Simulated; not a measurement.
Put ZrTiO4 in C2/m (No. 12): Zr on 2d; Ti on 2a; O on 4e and 4f.

Method: DFT PBE, scalar-relativistic, plane waves, PAW. Cutoff 420 eV, Γ-centred mesh, Gaussian smearing, no spin polarisation.

Formation energies are uncorrected and refer to the elements' standard structures at the same level (O₂ as a molecule).

**Question.** Predict the relaxed structure.

**Answer.**

Space group C2/m (No. 12). a = 7.229 Å, b = 4.849 Å, c = 4.848 Å, α = 90.00°, β = 131.26°, γ = 90.00°
```csv
atom,site,symmetry,x,y,z
Zr,2d,2/m,0.5000,0.0000,0.5000
Ti,2a,2/m,0.0000,0.0000,0.0000
O,4e,-1,0.2500,0.7500,0.0000
O,4f,-1,0.7500,0.7500,0.5000
```

Zr is surrounded by 8 O at 2.18–2.20 Å, 2 Ti at 2.72 Å and 4 Ti at 3.43 Å; Ti is surrounded by 8 O at 2.18–2.20 Å, 2 Zr at 2.72 Å and 4 Zr at 3.43 Å; O on its first site is surrounded by 2 Ti at 2.18 Å, 2 Zr at 2.20 Å, 4 O at 2.42 Å and 2 O at 2.72 Å; around O on its second site lie 2 Zr at 2.18 Å, 2 Ti at 2.20 Å, 4 O at 2.42 Å and 2 O at 2.72 Å. Another local minimum with the same sites may exist.

**Question.** Where does its energy lie, and is it a metal?

**Answer.** The formation energy is −2.43 eV/atom and the gap on the 10×10×10 mesh of the 6-atom cell is 0 eV (a metal). A negative formation energy is needed for stability but isn't enough: competing phases decide.

The last run used Gaussian smearing of 0.10 eV. In such compounds of Ti a zero gap at this level may well be an artefact, since no Hubbard U is applied. A structure relaxed within its symmetry needn't be a true minimum.

Wall time of the runs with 6 atoms in the input, where recorded: PBE single point, 1.2 s; PBE cell relaxation (3 runs), 2.5 to 20 s each. They ran on 4 threads of AMD EPYC 9R45 (Zen 5). Launch command: `dft run input.yaml --threads 4 --pin off --max-ram 8192MiB --backend cpu --events-out ev --progress --plain --runs-dir out`. This isn't a like-for-like benchmark. The hosts were shared with other jobs. The program was a development build.
